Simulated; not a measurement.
# What DFT gives for MgCl2

```yaml
crystal:
  lattice:
    - [3.70098, 0.00000, 0.00000]
    - [-1.85049, 3.20515, 0.00000]
    - [0.00000, -2.13676, 5.84700]
  atoms:
    - { symbol: Mg, position: [0.00000, 0.00000, 0.00000] }
    - { symbol: Cl, position: [0.25000, 0.50000, 0.75000] }
    - { symbol: Cl, position: [0.75000, 0.50000, 0.25000] }
```

The numbers come from plane-wave PAW DFT: PBE, no spin polarisation, 420 eV, 8×8×8 Γ-centred k points, fermi-dirac occupations (width 0.032 eV). Nothing was relaxed.

**Electronic structure.** The gap is 4.97 eV, direct at the points sampled. A semilocal functional usually gives too small a gap.
**Formation energy.** -1.87 eV an atom against the elements' usual phases (free molecules for gases, crystals otherwise, with no correction for O₂ or N₂), so it is bound against them; other compounds may still compete. Relaxing would lower it.
**Stress.** The pressure is -2.2 GPa (compression positive), so with the atoms held at these fractions the cell would first shrink.
**Charges.** Bader charges in e: Mg +1.71, Cl -0.85. In the mean Mg gives up most and Cl takes most.

Origin: a known structure type with other elements, at an estimated volume, so it need not be a known compound.

Cost: the run behind this (3 atoms in its input) needed 18 s of wall time on one thread (processor not recorded). The program was a development build.
